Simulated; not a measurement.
A crystal relaxed with r2SCAN has space group R3m:H (No. 160) and a = 3.529 Å, c = 17.851 Å.

```
atom  site       x       y       z
  Xx    3a  0.0000  0.0000  0.0021
  Al    3a  0.3333  0.6667  0.1679
   P    3a  0.3333  0.6667  0.3007
   P    3a  0.0000  0.0000  0.1126
```

r2SCAN gives an indirect gap of 0.86 eV, from Γ to k = (0.151, -0.432, -0.432); the least direct gap is 1.80 eV at Γ. With HSE06 the valence top lies at Γ and the conduction bottom at k = (0.151, -0.432, -0.432), 1.29 eV higher; the smallest vertical gap, at Γ, is 2.35 eV. The PBE0 gap is indirect, 1.97 eV (Γ to k = (0.151, -0.432, -0.432)), below the direct gap of 3.04 eV at Γ. Meshes: r2SCAN 8×8×8, HSE06 6×6×6, PBE0 6×6×6. r2SCAN's ε∞ is 8.8 in all directions.

**Question.** Which element is Xx?
A. Tl
B. Ga
C. In
D. B

**Answer.** D. Xx is B: an ordered 4-atom cell of AlBP₂ on the zincblende lattice (R3m). B has 4 P at 1.97–2.13 Å; Al has 4 P at 2.26–2.37 Å; P has 3 B at 2.13 Å and 1 Al at 2.37 Å; P has 1 B at 1.97 Å and 3 Al at 2.26 Å.

No spin polarisation. The prototype was imposed, so other structures may be more stable.

Where an edge lies off the special points, it is a point of the mesh or the k point where a search put PBE's edge or least direct gap, reused for the other functionals, whose own edges may lie a little apart.

Coordinates of k points refer to the reciprocal vectors of the primitive cell of the runs.

Cost: 7 timed runs behind this (inputs of 4 atoms) needed 7.2 s to 4.7 min of wall time each (median 47 s), on 2 threads of Arm Neoverse V1. Of these: PBE band structure, 7.2 s; r2SCAN single point, 11 s; PBE relaxation, 26 s; r2SCAN relaxation, 47 s; HSE06 single point, 2.9 min; PBE0 single point, 3 min. The times give a sense of scale, and aren't a controlled comparison. The hosts were shared, and the program was a development build.
